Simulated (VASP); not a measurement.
A run of VASP 6.6.1 is set up as follows.

The input INCAR:

```
SYSTEM = Ga2SbAs
  PREC = Accurate
  ENCUT = 520
  EDIFF = 1E-6
  ISMEAR = -1
  SIGMA = 0.02
  LREAL = .False.
  LASPH = .True.
  NELM = 100
  ALGO = Normal
  ISIF = 2
  LWAVE = .False.
  LCHARG = .False.
  GGA = PE
  NBANDS = 26
```

KPOINTS

```
Automatic mesh
0
Gamma
  6 6 4
  0 0 0
```

Contents of POSCAR:

```
Ga2SbAs
1.0
    4.1783220452      0.0269501772      0.0000000000
    0.0269501772      4.1783220452      0.0000000000
    0.0000000000      0.0000000000      5.8968010776
As Ga Sb
1 2 1
Direct
    0.0000000000      0.0000000000      0.0000000000
    0.0000000000      0.5000000000      0.7670796074
    0.5000000000      0.0000000000      0.2329203926
    0.5000000000      0.5000000000      0.5000000000
```

Potentials or basis: VASP PAW PBE potentials, release 64 (As, Ga_d, Sb).

Run with:

```bash
$ cat potpaw_PBE.64/As/POTCAR potpaw_PBE.64/Ga_d/POTCAR potpaw_PBE.64/Sb/POTCAR > POTCAR
$ mpirun -np 1 vasp_std > vasp.out
```

Problem. Estimate the pressure.

Solution. 2.5 GPa.

Problem. What does it give for the band gap on the k mesh?

Solution. 0.07 eV, direct.

Problem. What does it give for the largest force?

Solution. 0.033 eV/Å.

Forces on the atoms (eV/Å):
```
As   0.000  0.000  0.000
Ga   0.000  0.000  0.033
Ga   0.000  0.000 -0.033
Sb   0.000  0.000  0.000
```

Caveat: spin-orbit coupling is left out, which moves the levels of the heavy elements. A k mesh can miss the band edges.

Cost: the PBE single point behind this (4 atoms in its input) took 48 s (wall time) on one MPI rank of Intel Xeon Platinum 8488C (Sapphire Rapids). The host was shared, so the time is rough.
